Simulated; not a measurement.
Theory: DFT PBE, scalar-relativistic, plane waves, PAW. Settings: cutoff 420 eV, Γ-centred meshes spaced at most about 0.3 Å⁻¹ (2π included), Gaussian smearing. No spin polarisation.

Temperature and zero-point effects are left out.

Two forms of Cd5HgS6 were relaxed alike.

A.

```cif
data_structure
_symmetry_space_group_name_H-M 'P3m1'
_symmetry_Int_Tables_number 156
_cell_length_a 4.2048
_cell_length_b 4.2048
_cell_length_c 20.5213
_cell_angle_alpha 90.000
_cell_angle_beta 90.000
_cell_angle_gamma 120.000
_cell_volume 314.22
loop_
_atom_site_label
_atom_site_type_symbol
_atom_site_symmetry_multiplicity
_atom_site_Wyckoff_symbol
_atom_site_fract_x
_atom_site_fract_y
_atom_site_fract_z
_atom_site_occupancy
Cd1 Cd 1 b 0.33333 0.66667 0.99908 1
Cd2 Cd 1 b 0.33333 0.66667 0.66683 1
Cd3 Cd 1 c 0.66667 0.33333 0.16508 1
Cd4 Cd 1 c 0.66667 0.33333 0.50060 1
Cd5 Cd 1 c 0.66667 0.33333 0.83295 1
Hg1 Hg 1 b 0.33333 0.66667 0.33372 1
S1 S 1 b 0.33333 0.66667 0.12444 1
S2 S 1 b 0.33333 0.66667 0.46016 1
S3 S 1 b 0.33333 0.66667 0.79220 1
S4 S 1 c 0.66667 0.33333 0.29059 1
S5 S 1 c 0.66667 0.33333 0.62605 1
S6 S 1 c 0.66667 0.33333 0.95830 1
```

B.

```cif
data_structure
_symmetry_space_group_name_H-M 'P-4m2'
_symmetry_Int_Tables_number 115
_cell_length_a 4.2019
_cell_length_b 4.2019
_cell_length_c 17.7810
_cell_angle_alpha 90.000
_cell_angle_beta 90.000
_cell_angle_gamma 90.000
_cell_volume 313.94
loop_
_atom_site_label
_atom_site_type_symbol
_atom_site_symmetry_multiplicity
_atom_site_Wyckoff_symbol
_atom_site_fract_x
_atom_site_fract_y
_atom_site_fract_z
_atom_site_occupancy
Cd1 Cd 2 e 0.00000 0.00000 0.83401 1
Cd2 Cd 1 b 0.50000 0.50000 0.00000 1
Cd3 Cd 2 f 0.50000 0.50000 0.33202 1
Hg1 Hg 1 d 0.00000 0.00000 0.50000 1
S1 S 2 g 0.50000 0.00000 0.08299 1
S2 S 2 g 0.00000 0.50000 0.24899 1
S3 S 2 g 0.50000 0.00000 0.41477 1
```

Question: Which is lower in energy, and by how much?

Answer: They are level within the accuracy (under 1 meV/atom apart). A has Cd and Hg ordered on wurtzite sites, space group P3m1 (No. 156), 26.2 Å³/atom and a gap of 0.63 eV on its mesh; B has Cd and Hg ordered on zinc blende sites, space group P-4m2 (No. 115), 26.2 Å³/atom and a gap of 0.71 eV. In A, around Cd on its first site lie 4 S at 2.57 Å; around Hg lie 4 S at 2.58–2.59 Å; S on its first site has 4 Cd at 2.57 Å; 9 more sites not described. In B, Cd on a site of symmetry 2mm has 4 S at 2.57 Å; Hg has 4 S at 2.59 Å; S on its first site is surrounded by 4 Cd at 2.57 Å; 4 more sites not described. Both come from invented guesses. Shaken at random and relaxed again, A came back.

These runs have no spin–orbit coupling, which can matter for Hg. Kohn–Sham gaps at this level usually fall short of measured ones. The missing spin–orbit coupling can work the other way here. Cells without such a test can be saddle points.
